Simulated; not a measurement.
# GeCl2: the cell at several levels of theory, part 3 of 3

The system is a free-standing 2H monolayer of GeCl2, a generated structure that needn't be the ground state.

unnamed code, plane waves. Earlier steps stand in the parts before.

### 6 Relaxing with HSE06

It starts from the cell of step 3.

Contents of input.yaml:

```yaml
crystal:
  lattice:
    - [3.741403134, 0.0, 0.0]
    - [-1.870701567, 3.2401501599, 0.0]
    - [0.0, 0.0, 29.4163443976]
  atoms:
    - { symbol: Ge, position: [0.3333333333, 0.6666666667, 0.3059523603] }
    - { symbol: Cl, position: [0.6666666667, 0.3333333333, 0.361768595] }
    - { symbol: Cl, position: [0.6666666667, 0.3333333333, 0.2501361256] }
  periodic: [true, true, false]
kpoints:
  mp_grid: { grid: [6, 6, 1] }
hamiltonian:
  xc: hse06
scf:
  occupations: { method: fermi_dirac, width: 0.02 }
relax:
  f_tol: 0.005
  cell: {}
```

Output:

```text
Engine: dft, x86_64-unknown-linux-gnu
Pseudopotentials: kind: paw
Pseudopotential: Ge, paw, valence charge 14, recommended cutoff 420 eV (normal), Ge.paw
Pseudopotential: Cl, paw, valence charge 7, recommended cutoff 420 eV (normal), Cl.paw
Functional definition: HSE06
  parameter a = 0.25
  parameter omega = 0.11/bohr
  exchange = pbe_x - a*pbe_x_sr(omega) + a*exact_x_sr(omega)
  correlation = pbe_c
Crystal: 3 atoms, lattice volume = 356.606 Å³
Basis set: ecut = 420 eV, 6999 PW (Γ), exchange–correlation on 54×54×400 points (8 copies of the dense FFT grid, shifted against one another)
Bands: 18, of which v1, the nominal top of the filled ones, is band 14 counted from 1 (13 counted from 0)
Symmetry: 12 space group operations
Space group: P-6m2 (ITA 187), of the structure as read, at distance tolerance 7.1e-5 Å
k-points: 7 of 36 (time reversal used)
Non-local potential: Ge, projectors of the file, l = 0: 2, l = 1: 2, l = 2: 3, l = 3: 1
Non-local potential: Cl, projectors of the file, l = 0: 2, l = 1: 2, l = 2: 2
PAW form: soft (Blöchl's): semilocal exchange-correlation on the pseudo side does not see the compensation charge
PAW frozen core: Ge, regenerated for the run's functional, and the local potential with it (the file was generated under x = pbe(κ = 0.804, μ = 0.2195149727645171), c = pbe(β = 0.06672455060314922))
PAW frozen core: Cl, regenerated for the run's functional, and the local potential with it (the file was generated under x = pbe(κ = 0.804, μ = 0.2195149727645171), c = pbe(β = 0.06672455060314922))
PAW one-centre angular grid: Ge, 590 points (default); XC on 64 Gauss nodes
PAW one-centre angular grid: Cl, 110 points (default); XC on 64 Gauss nodes
Initial density: superposition of atomic densities (neutral atoms: chi_scale 0, normalization atom), corrected by the library's trained network
Initial wavefunctions: pseudopotential atomic-orbital guess
Functional: x = pbe(κ = 0.804, μ = 0.2195149727645171), c = pbe(β = 0.06672455060314922), warm-up for x = pbe(κ = 0.804, μ = 0.2195149727645171) + 0.25 (exact − pbe) at short range (hse, ω = 0.20786987370883472 Å⁻¹), c = pbe(β = 0.06672455060314922); HSE06 as pw.x's `hse` composes it (authors' and Libxc's form: `xc: wpbeh`)
SCF iter   1: F=—  HF=-6455.930700 eV  |F-HF|=—  |Δ(HF+E_count)|=         —  Δρ=1.03e-3  dr2=5.53e-3  ethr=1.77e-3  ⟨swp⟩=18.0  Hψ=629  notcnv=1
preconditioner: auto → none  [insulator: Δε(μ)=2.894 eV  Ē_g=10.284 eV  σ=0.020 eV  W_gap=1.00  n_scr=16 (ndim 8)  ℏωp=8.3 eV  f_vac=0.771  D(μ)=0.00/eV (n_scr^D=0)]
SCF iter   2: F=—  HF=-6455.932790 eV  |F-HF|=—  |Δ(HF+E_count)|=   2.09e-3  Δρ=5.84e-4  dr2=1.75e-3  ethr=1.97e-5  ⟨swp⟩=6.3  Hψ=410  notcnv=0  defer=7
SCF iter   3: F=—  HF=-6455.932888 eV  |F-HF|=—  |Δ(HF+E_count)|=   9.80e-5  Δρ=2.51e-4  dr2=3.39e-4  ethr=6.25e-6  ⟨swp⟩=5.0  Hψ=335  notcnv=0  defer=7
SCF iter   4: F=—  HF=-6455.933039 eV  |F-HF|=—  |Δ(HF+E_count)|=   1.51e-4  Δρ=1.32e-4  dr2=6.33e-5  ethr=1.21e-6  ⟨swp⟩=4.9  Hψ=292  notcnv=0  defer=5
SCF iter   5: F=—  HF=-6455.933084 eV  |F-HF|=—  |Δ(HF+E_count)|=   4.47e-5  Δρ=5.17e-5  dr2=7.94e-6  ethr=2.26e-7  ⟨swp⟩=4.4  Hψ=283  notcnv=0  defer=5
iter 6 solved again at ethr=8.42e-10 eV; its pass at ethr=2.83e-8 eV (dr2=2.36e-7 eV) is discarded
SCF iter   6: F=—  HF=-6455.933094 eV  |F-HF|=—  |Δ(HF+E_count)|=   1.02e-5  Δρ=9.46e-6  dr2=2.36e-7  ethr=8.42e-10  ⟨swp⟩=4.6  Hψ=651  notcnv=0  defer=2
SCF iter   7: F=—  HF=-6455.933095 eV  |F-HF|=—  |Δ(HF+E_count)|=   6.37e-7  Δρ=5.76e-6  dr2=1.41e-7  ethr=8.42e-10  ⟨swp⟩=3.6  Hψ=315  notcnv=0  defer=2
SCF iter   8: F=—  HF=-6455.933095 eV  |F-HF|=—  |Δ(HF+E_count)|=   2.72e-8  Δρ=1.84e-6  dr2=1.42e-8  ethr=5.04e-10  ⟨swp⟩=3.6  Hψ=272  notcnv=0  defer=2
SCF iter   9: F=—  HF=-6455.933095 eV  |F-HF|=—  |Δ(HF+E_count)|=  3.72e-10  Δρ=2.77e-7  dr2=3.67e-10  ethr=5.07e-11  ⟨swp⟩=3.6  Hψ=283  notcnv=0  defer=2
SCF iter  10: F=-6455.933095 eV  HF=-6455.933095 eV  |F-HF|=2.18e-11  |Δ(HF+E_count)|=  1.76e-10  Δρ=5.34e-8  dr2=9.65e-12  ethr=1.31e-12  ⟨swp⟩=3.3  Hψ=280  notcnv=0  defer=1
SCF 1 converged in 10 iterations: F = -6455.933095 eV  dr2 = 9.65e-12
Initial density: handed on by an earlier stage of this run
Initial wavefunctions: those handed on with the density
Functional: x = pbe(κ = 0.804, μ = 0.2195149727645171) + 0.25 (exact − pbe) at short range (hse, ω = 0.20786987370883472 Å⁻¹), c = pbe(β = 0.06672455060314922); HSE06 as pw.x's `hse` composes it (authors' and Libxc's form: `xc: wpbeh`)
Exchange kernel: α = 0.2500, screened, ω = 0.2079 Å⁻¹, Wigner–Seitz truncation, v(0) = 1046.5446 eV·Å³, q-mesh 6×6×1, nearest image of the exchange supercell L = 22.45 Å, pair-density grid 24×24×200, without the augmentation charges, whose exchange is taken in its separable form by FFT convolution over the k-point mesh (the finest that the files' search goes to), smooth part of the exact exchange by density-matrix convolution in up to 6.63 GiB of GPU memory as planned if the GPU has room (build and FFT work areas not counted)
Frozen-core exchange: fock
iter 1 solved again at ethr=1.62e-4 eV; its pass at ethr=1.00e-1 eV (dr2=4.53e-2 eV) is discarded
SCF iter   1: F=—  HF=-6457.828706 eV  |F-HF|=—  |Δ(HF+E_count)|=         —  Δρ=3.45e-3  dr2=5.17e-2  ethr=1.62e-4  ⟨swp⟩=6.7  Hψ=632  notcnv=0
preconditioner: auto → none  [insulator: Δε(μ)=3.803 eV  Ē_g=11.917 eV  σ=0.020 eV  W_gap=1.00  n_scr=16 (ndim 8)  ℏωp=8.3 eV  f_vac=0.769  D(μ)=0.00/eV (n_scr^D=0)]
SCF iter   2: F=—  HF=-6457.808538 eV  |F-HF|=—  |Δ(HF+E_count)|=   2.02e-2  Δρ=1.39e-3  dr2=1.52e-2  ethr=1.62e-4  ⟨swp⟩=4.6  Hψ=366  notcnv=0  defer=4
SCF iter   3: F=—  HF=-6457.805672 eV  |F-HF|=—  |Δ(HF+E_count)|=   2.87e-3  Δρ=5.77e-4  dr2=2.43e-3  ethr=3.74e-5  ⟨swp⟩=4.4  Hψ=332  notcnv=0  defer=4
SCF iter   4: F=—  HF=-6457.813344 eV  |F-HF|=—  |Δ(HF+E_count)|=   7.67e-3  Δρ=5.23e-4  dr2=9.29e-4  ethr=4.58e-6  ⟨swp⟩=4.3  Hψ=369  notcnv=0  defer=1
SCF iter   5: F=—  HF=-6457.812978 eV  |F-HF|=—  |Δ(HF+E_count)|=   3.66e-4  Δρ=1.73e-4  dr2=7.05e-5  ethr=3.10e-6  ⟨swp⟩=2.6  Hψ=234  notcnv=0
SCF iter   6: F=—  HF=-6457.813025 eV  |F-HF|=—  |Δ(HF+E_count)|=   4.68e-5  Δρ=5.41e-5  dr2=1.04e-5  ethr=2.28e-7  ⟨swp⟩=4.0  Hψ=330  notcnv=0
SCF iter   7: F=-6457.813021 eV  HF=-6457.813021 eV  |F-HF|=3.62e-8  |Δ(HF+E_count)|=   3.93e-6  Δρ=1.18e-5  dr2=1.06e-6  ethr=3.43e-8  ⟨swp⟩=3.0  Hψ=295  notcnv=0
SCF 2 stopped early in 7 iterations: F = -6457.813021 eV  dr2 = 1.06e-6
  Residual-converged pass: ⟨swp⟩=5.3  Hψ=413  notcnv=0  max |occ|·‖R‖ = 6.4e-6 eV (tolerance 6.7e-6 eV)  dr2=1.05e-6  dr2_onsite=2.76e-8  max |Δocc| = 0.0e0
hybrid outer 1: dexx = +8.536e-3 eV, tail = 4.75e-5 eV
Exchange kernel: α = 0.2500, screened, ω = 0.2079 Å⁻¹, Wigner–Seitz truncation, v(0) = 1046.5446 eV·Å³, q-mesh 6×6×1, nearest image of the exchange supercell L = 22.45 Å, pair-density grid 24×24×200, without the augmentation charges, whose exchange is taken in its separable form by FFT convolution over the k-point mesh (the finest that the files' search goes to), smooth part of the exact exchange by density-matrix convolution in up to 6.63 GiB of GPU memory as planned if the GPU has room (build and FFT work areas not counted)
Frozen-core exchange: fock
SCF iter   1: F=—  HF=-6457.812790 eV  |F-HF|=—  |Δ(HF+E_count)|=         —  Δρ=1.15e-5  dr2=1.49e-6  ethr=8.47e-7  ⟨swp⟩=8.6  Hψ=312  notcnv=0
preconditioner: auto → none  [insulator: Δε(μ)=3.749 eV  Ē_g=11.857 eV  σ=0.020 eV  W_gap=1.00  n_scr=16 (ndim 8)  ℏωp=8.3 eV  f_vac=0.770  D(μ)=0.00/eV (n_scr^D=0)]
SCF iter   2: F=—  HF=-6457.812790 eV  |F-HF|=—  |Δ(HF+E_count)|=   1.16e-7  Δρ=4.95e-6  dr2=9.14e-8  ethr=4.31e-9  ⟨swp⟩=4.0  Hψ=338  notcnv=0
SCF iter   3: F=—  HF=-6457.812791 eV  |F-HF|=—  |Δ(HF+E_count)|=   4.39e-7  Δρ=2.49e-6  dr2=3.84e-8  ethr=1.67e-10  ⟨swp⟩=4.0  Hψ=354  notcnv=0
SCF iter   4: F=—  HF=-6457.812791 eV  |F-HF|=—  |Δ(HF+E_count)|=   1.09e-8  Δρ=1.11e-6  dr2=4.54e-9  ethr=1.32e-10  ⟨swp⟩=3.0  Hψ=267  notcnv=0
SCF iter   5: F=—  HF=-6457.812791 eV  |F-HF|=—  |Δ(HF+E_count)|=   1.92e-9  Δρ=1.99e-7  dr2=8.94e-10  ethr=1.16e-11  ⟨swp⟩=3.0  Hψ=273  notcnv=0
SCF iter   6: F=—  HF=-6457.812791 eV  |F-HF|=—  |Δ(HF+E_count)|=   6.96e-9  Δρ=2.82e-7  dr2=5.22e-10  ethr=1.00e-12  ⟨swp⟩=4.0  Hψ=380  notcnv=0
SCF iter   7: F=-6457.812791 eV  HF=-6457.812791 eV  |F-HF|=1.55e-11  |Δ(HF+E_count)|=  1.86e-10  Δρ=2.00e-8  dr2=1.75e-11  ethr=1.00e-12  ⟨swp⟩=3.0  Hψ=276  notcnv=0
SCF 3 stopped early in 7 iterations: F = -6457.812791 eV  dr2 = 1.75e-11
  Residual-converged pass: ⟨swp⟩=3.0  Hψ=281  notcnv=0  max |occ|·‖R‖ = 3.3e-7 eV (tolerance 3.4e-7 eV)  dr2=1.72e-11  dr2_onsite=4.32e-13  max |Δocc| = 0.0e0
hybrid outer 2: dexx = +4.504e-7 eV, tail = 1.54e-8 eV, Δε = 1.91e-3 eV (about 4.97e-5 eV left of the loop's levels), ΔF = 9.10e-4 eV/Å (tail 3.42e-4)
Exchange kernel: α = 0.2500, screened, ω = 0.2079 Å⁻¹, Wigner–Seitz truncation, v(0) = 1046.5446 eV·Å³, q-mesh 6×6×1, nearest image of the exchange supercell L = 22.45 Å, pair-density grid 24×24×200, without the augmentation charges, whose exchange is taken in its separable form by FFT convolution over the k-point mesh (the finest that the files' search goes to), smooth part of the exact exchange by density-matrix convolution in up to 6.63 GiB of GPU memory as planned if the GPU has room (build and FFT work areas not counted)
Frozen-core exchange: fock
SCF iter   1: F=—  HF=-6457.812791 eV  |F-HF|=—  |Δ(HF+E_count)|=         —  Δρ=5.60e-7  dr2=7.43e-10  ethr=2.75e-10  ⟨swp⟩=15.0  Hψ=403  notcnv=0
SCF iter   2: F=—  HF=-6457.812791 eV  |F-HF|=—  |Δ(HF+E_count)|=  2.40e-10  Δρ=1.97e-7  dr2=1.13e-10  ethr=2.26e-12  ⟨swp⟩=4.0  Hψ=330  notcnv=0
SCF iter   3: F=—  HF=-6457.812791 eV  |F-HF|=—  |Δ(HF+E_count)|=  6.09e-11  Δρ=9.75e-8  dr2=2.04e-11  ethr=1.00e-12  ⟨swp⟩=2.7  Hψ=231  notcnv=0
SCF iter   4: F=-6457.812791 eV  HF=-6457.812791 eV  |F-HF|=3.55e-11  |Δ(HF+E_count)|=  1.64e-11  Δρ=4.29e-8  dr2=4.01e-12  ethr=1.00e-12  ⟨swp⟩=2.0  Hψ=224  notcnv=0
SCF 4 converged in 4 iterations: F = -6457.812791 eV  dr2 = 4.01e-12
  Residual-converged pass: ⟨swp⟩=5.1  Hψ=460  notcnv=0  max |occ|·‖R‖ = 1.0e-8 eV (tolerance 1.0e-8 eV)  dr2=3.78e-12  dr2_onsite=8.44e-13  max |Δocc| = 0.0e0
hybrid outer 3: dexx = +1.369e-10 eV, tail = 1.17e-11 eV, Δε = 3.37e-5 eV (about 1.89e-6 eV left of the loop's levels), ΔF = 1.23e-5 eV/Å (tail 1.10e-5)
relax step   1: F+E_penalty+E_count = -6457.81279074 eV  Δ(F+E_penalty+E_count) = +0.000e0 eV  max|allowed force component| = 7.635e-2 eV/Å  Δτ_max = 0.0000 Å  P = +0.263 N/m  Ω = 356.606 Å³  fix = [c, alpha, beta]  reactions: c +0.000 N/m  (28 SCF iters, accepted)
[... 38 lines left out ...]
relax step   2: F+E_penalty+E_count = -6457.81398317 eV  Δ(F+E_penalty+E_count) = -1.192e-3 eV  max|allowed force component| = 1.161e-1 eV/Å  Δτ_max = 0.0334 Å  P = +0.306 N/m  Ω = 360.771 Å³  energy of the carried Pulay correction = -5.803e-5 eV  fix = [c, alpha, beta]  reactions: c +0.000 N/m  (16 SCF iters, accepted)
[... 35 lines left out ...]
relax step   3: F+E_penalty+E_count = -6457.81562970 eV  Δ(F+E_penalty+E_count) = -1.647e-3 eV  max|allowed force component| = 2.285e-2 eV/Å  Δτ_max = 0.0132 Å  P = +0.183 N/m  Ω = 360.410 Å³  energy of the carried Pulay correction = -5.303e-5 eV  fix = [c, alpha, beta]  reactions: c +0.000 N/m  (15 SCF iters, accepted)
[... 34 lines left out ...]
relax step   4: F+E_penalty+E_count = -6457.81594909 eV  Δ(F+E_penalty+E_count) = -3.194e-4 eV  max|allowed force component| = 2.785e-3 eV/Å  Δτ_max = 0.0009 Å  P = +0.083 N/m  Ω = 361.516 Å³  energy of the carried Pulay correction = -6.833e-5 eV  fix = [c, alpha, beta]  reactions: c +0.000 N/m  (14 SCF iters, accepted)
[... 39 lines left out ...]
relax step   5: F+E_penalty+E_count = -6457.81603786 eV  Δ(F+E_penalty+E_count) = -8.878e-5 eV  max|allowed force component| = 8.103e-4 eV/Å  Δτ_max = 0.0012 Å  P = +0.012 N/m  Ω = 362.565 Å³  energy of the carried Pulay correction = -8.282e-5 eV  fix = [c, alpha, beta]  reactions: c +0.000 N/m  (17 SCF iters, accepted)
[... 24 lines left out ...]
relax step   6: F+E_penalty+E_count = -6457.81611488 eV  Δ(F+E_penalty+E_count) = -7.702e-5 eV  max|allowed force component| = 8.212e-4 eV/Å  Δτ_max = 0.0000 Å  P = +0.012 N/m  Ω = 362.565 Å³  fix = [c, alpha, beta]  reactions: c +0.000 N/m  stress off target by 1.17e-2 N/m on what of the cell is left free  SCF on the basis re-selected at this cell (its energy is not comparable with the rows above)  (10 SCF iters)
basis re-selected at this cell: Δ(F+E_penalty+E_count) = -7.702e-5 eV, ΔP = -0.001 N/m vs the last step (what re-selecting the basis moved, of the pressure what is left beyond the Pulay correction that the steps carried, after the strain that the cell walked since its last selection, with what the two solves' SCF thresholds leave and, on support functions, any second-order correction that the steps lacked; it is no measure of the basis error at this ecutwfc). This SCF's stress stands 1.17e-2 N/m from its target on what of the cell is left free (relax.cell.stress_2d_tol is 5.00e-2 N/m) and its largest allowed force component is 8.21e-4 eV/Å (relax.f_tol is 5.00e-3 eV/Å): within both
hybrid SCF converged: 2 outer / 10 inner (+0 warm-up), last move |dexx| = 4.41e-12 eV, tail = 7.76e-12 eV
Stability not checked: this state was not tested for a lower state beside it, because the functional holds exact exchange (a hybrid, or Hartree-Fock), whose exchange loop this test does not read (fock_operator; see scf.lower_state_search)
Free energy (F): -6457.816115 eV
Frozen-core exchange: fock
Harris-Foulkes:  -6457.816115 eV  (|F-HF|=2.93e-8)
Internal energy: -6457.816115 eV  (E = F + TS)
E sigma→0 (E₀):  -6457.816115 eV
Fermi energy:    -6.078614 eV
--- Per-component energies (eV) ---
  E_band       = -596.262884
  E_kinetic    = 427.227555
  E_local      = -37051.631688  (includes V_loc(G=0)·N_el)
  E_nonlocal   = 468.113664
  E_hartree    = 18108.125934
  E_xc         = -231.768169
  E_vxc        = -244.747337  (∫ρ·V_xc dr)
  E_exx        = -84.173870  (= α·E_x^exact, valence–valence)
  E_paw        = -3303.550056  (= ΣΔE_a)
  E_vpaw       = -243.129617  (= ΣTr[D̂ρ^β])
  E_aug_tail   = 0.000478  (compensation charges beyond the density's cutoff)
  E_ewald      = 15210.427710
  E_core_change = -0.587674  (= ΣΔE_core)
  E_smearing   = -0.000000  (= −TS)
  E_closure    = -0.000000  (closes the sum)
  Σ components = -6457.816115   (vs F -6457.816115, Δ=9.09e-13)
--- Forces (eV/Å), atoms counted from 1 ---
  atom   1  Ge     0.00000000     0.00000000     0.00000000
  atom   2  Cl    -0.00000000    -0.00000000    -0.00082117
  atom   3  Cl     0.00000000    -0.00000000     0.00082117
  max |Σ_I F_I| component: 3.35e-16 eV/Å
--- 2D stress c σ (N/m, compression-positive) ---
        0.011703       0.000000      -0.000000
       -0.000000       0.011703      -0.000000
       -0.000000      -0.000000       0.000000
  P = ½ c Tr σ = 0.0117 N/m
--- Band table (eV; the first three rows and the last of 7) ---
  k-point 0: bands = ["-35.0261", "-35.0261", "-35.0076", "-35.0076", "-35.0006", "-24.0236", "-23.3033", "-15.2839", "-9.9421", "-9.8810", "-9.8810", "-9.2871", "-9.2871", "-8.6545", "-3.6172", "-2.6999"]
  k-point 1: bands = ["-35.0266", "-35.0240", "-35.0093", "-35.0079", "-34.9994", "-23.8796", "-23.2097", "-15.3043", "-10.8884", "-10.2180", "-10.1124", "-9.6369", "-9.4013", "-8.1235", "-3.3434", "-2.9225"]
  k-point 2: bands = ["-35.0277", "-35.0196", "-35.0128", "-35.0087", "-34.9970", "-23.5626", "-23.0121", "-15.4965", "-11.7724", "-11.2974", "-10.5198", "-9.6161", "-9.4514", "-8.3155", "-3.9425", "-2.4108"]
  k-point 6: bands = ["-35.0240", "-35.0206", "-35.0138", "-35.0109", "-34.9956", "-23.3005", "-22.8561", "-15.5875", "-12.0503", "-11.6511", "-11.4663", "-10.6028", "-9.2476", "-8.1060", "-4.1173", "-1.8488"]
  the weakly bound empty levels are not read free of the cell's end (exact_exchange)
  guard bands above this table: 2 of the run's 18 bands. The solve was not asked for them (output.publish_guard_bands: true or output.eigenvalues: true publishes all)
--- Relaxed structure (5 steps of the walk, 5 accepted, 1 SCFs on fresh bases) ---
  F+E_penalty+E_count = -6457.81611488 eV   max|allowed force component| = 8.212e-4 eV/Å   (the final SCF, on the basis selected at the relaxed cell)
  cell:  # Å, volume = 362.5648 Å³
    - [3.772533947168944, 1.0838626899872969e-33, 2.3509812940656857e-83]
    - [-1.886266973584472, 3.267110234887487, 2.4945793792644364e-83]
    - [1.8484315360051276e-82, 3.331945697885679e-82, 29.4163443976]
  atoms:
    - { symbol: Ge, position: [0.3333333333333333, 0.6666666666666666, 0.30595236030000006] }
    - { symbol: Cl, position: [0.6666666666666666, 0.3333333333333333, 0.3610711522793397] }
    - { symbol: Cl, position: [0.6666666666666666, 0.3333333333333333, 0.25083356832066034] }
```

Run time: 2 min. Hardware: 1 × NVIDIA H100 80GB HBM3 with 2 threads of AMD EPYC 7R13 (Zen 3), shared host; peak host memory 3.1 GiB.

Ionic steps:

```
step  energy change (meV/atom)  largest force (eV/Å)  area (Å²/atom)
   1                       0.0                0.0763           4.041
   2                      -0.4                0.1161           4.088
   3                      -0.9                0.0229           4.084
   4                      -1.1                0.0028           4.097
   5                      -1.1                0.0008           4.108
   6                      -1.1                0.0008           4.108
```

The table lists every geometry solved, with passes on a fresh basis, whose energies don't compare exactly with the rows above.

|  | before | after | change |
| --- | --- | --- | --- |
| a (Å) | 3.741 | 3.773 | +0.83 % |
| area (Å²/atom) | 4.041 | 4.108 | +1.67 % |
| shortest distance (Å) | 2.713 | 2.715 | +0.07 % |
| thickness (Å) | 3.284 | 3.243 | -0.041 Å |

### 7 All levels compared

The summary covers parts 1 to 3.

| level | a (Å) | area (Å²/atom) | SCF geometries |
| --- | --- | --- | --- |
| PBE | 3.789 | 4.144 | 14 |
| r2SCAN | 3.741 | 4.041 | 4 |
| PBEsol | 3.704 | 3.961 | 5 |
| LDA | 3.642 | 3.829 | 6 |
| HSE06 | 3.773 | 4.108 | 6 |

In words: From the start to the first minimum the area moved by +73.5 %. LDA gives the smallest cell and PBE the largest; they differ by 8.2 % in area, a mean of 4.0 % in length. The meshes differ: PBE 12×12×1, r2SCAN 12×12×1, PBEsol 12×12×1, LDA 12×12×1, HSE06 6×6×1.
